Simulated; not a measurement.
Method: DFT PBE, scalar-relativistic, plane waves, PAW. All cells share a 420 eV cutoff and Γ-centred k meshes spaced at most about 0.3 Å⁻¹ (about 0.25 or finer for metals, 2π included). Collinear spin in cells that started with moments and kept them past the coarse steps, no spin elsewhere.

These are static total energies at zero pressure. All come from trial cells, and lower structures may exist.

Problem. Order these relaxed structures of Sc₅Te by energy, lowest first, with the energy over the lowest of them.
A.

```cif
data_structure
_symmetry_space_group_name_H-M 'P4/mmm'
_symmetry_Int_Tables_number 123
_cell_length_a 3.7868
_cell_length_b 3.7868
_cell_length_c 10.0421
_cell_angle_alpha 90.000
_cell_angle_beta 90.000
_cell_angle_gamma 90.000
_cell_volume 144.00
loop_
_atom_site_label
_atom_site_type_symbol
_atom_site_symmetry_multiplicity
_atom_site_Wyckoff_symbol
_atom_site_fract_x
_atom_site_fract_y
_atom_site_fract_z
_atom_site_occupancy
Sc1 Sc 2 h 0.50000 0.50000 0.33298 1
Sc2 Sc 2 g 0.00000 0.00000 0.15762 1
Sc3 Sc 1 b 0.00000 0.00000 0.50000 1
Te1 Te 1 c 0.50000 0.50000 0.00000 1
```

B.

```cif
data_structure
_symmetry_space_group_name_H-M 'P-62m'
_symmetry_Int_Tables_number 189
_cell_length_a 5.6676
_cell_length_b 5.6676
_cell_length_c 5.0480
_cell_angle_alpha 90.000
_cell_angle_beta 90.000
_cell_angle_gamma 120.000
_cell_volume 140.43
loop_
_atom_site_label
_atom_site_type_symbol
_atom_site_symmetry_multiplicity
_atom_site_Wyckoff_symbol
_atom_site_fract_x
_atom_site_fract_y
_atom_site_fract_z
_atom_site_occupancy
Sc1 Sc 3 f 0.00000 0.68292 0.00000 1
Sc2 Sc 2 d 0.33333 0.66667 0.50000 1
Te1 Te 1 b 0.00000 0.00000 0.50000 1
```

C.

```cif
data_structure
_symmetry_space_group_name_H-M 'P-6m2'
_symmetry_Int_Tables_number 187
_cell_length_a 3.5115
_cell_length_b 3.5115
_cell_length_c 14.3261
_cell_angle_alpha 90.000
_cell_angle_beta 90.000
_cell_angle_gamma 120.000
_cell_volume 152.99
loop_
_atom_site_label
_atom_site_type_symbol
_atom_site_symmetry_multiplicity
_atom_site_Wyckoff_symbol
_atom_site_fract_x
_atom_site_fract_y
_atom_site_fract_z
_atom_site_occupancy
Sc1 Sc 2 i 0.66667 0.33333 0.85371 1
Sc2 Sc 2 g 0.00000 0.00000 0.67430 1
Sc3 Sc 1 f 0.66667 0.33333 0.50000 1
Te1 Te 1 a 0.00000 0.00000 0.00000 1
```

D.

```cif
data_structure
_symmetry_space_group_name_H-M 'P6/mmm'
_symmetry_Int_Tables_number 191
_cell_length_a 5.8730
_cell_length_b 5.8730
_cell_length_c 5.5244
_cell_angle_alpha 90.000
_cell_angle_beta 90.000
_cell_angle_gamma 120.000
_cell_volume 165.02
loop_
_atom_site_label
_atom_site_type_symbol
_atom_site_symmetry_multiplicity
_atom_site_Wyckoff_symbol
_atom_site_fract_x
_atom_site_fract_y
_atom_site_fract_z
_atom_site_occupancy
Sc1 Sc 3 g 0.50000 0.00000 0.50000 1
Sc2 Sc 2 c 0.33333 0.66667 0.00000 1
Te1 Te 1 a 0.00000 0.00000 0.00000 1
```

Solution. A (0 meV/atom), B (32 meV/atom), C (99 meV/atom), D (680 meV/atom). Forms: A P4/mmm, no spin; B Sc and Te ordered on hcp sites, P-62m, no spin; C P-6m2, no spin; D CaCu5 type, P6/mmm, moments up to 0.6 μB. Counting Sc atoms around Te (those within 1.25 times the shortest such distance or 1.15 times the sum of covalent radii, 1.27 where that leaves under three; a plus sign parts nearer from farther groups): A has Te 10; B has Te 12; C has Te 6; D has Te 6+12.

Spin–orbit coupling, which can matter for Te, is left out. A magnetic state wasn't ruled out in cells without spin, among them P4/mmm, P-6m2. The magnetic state reached may not be the lowest. Cells relaxed within their symmetry can be saddle points. Some types were kept out of the candidates beforehand, so the set may lack a known form.

Cost: 4 of the runs behind this (PBE cell relaxation; inputs of 6 atoms) took 2.3 to 5 min of wall time each, on one thread of Arm Neoverse V1. Launch command: `dft run input.yaml --threads 1 --pin off --max-ram 2560MiB --backend cpu --events-out ev --progress --plain --runs-dir out`. The hosts were shared with other jobs. The program was a development build.
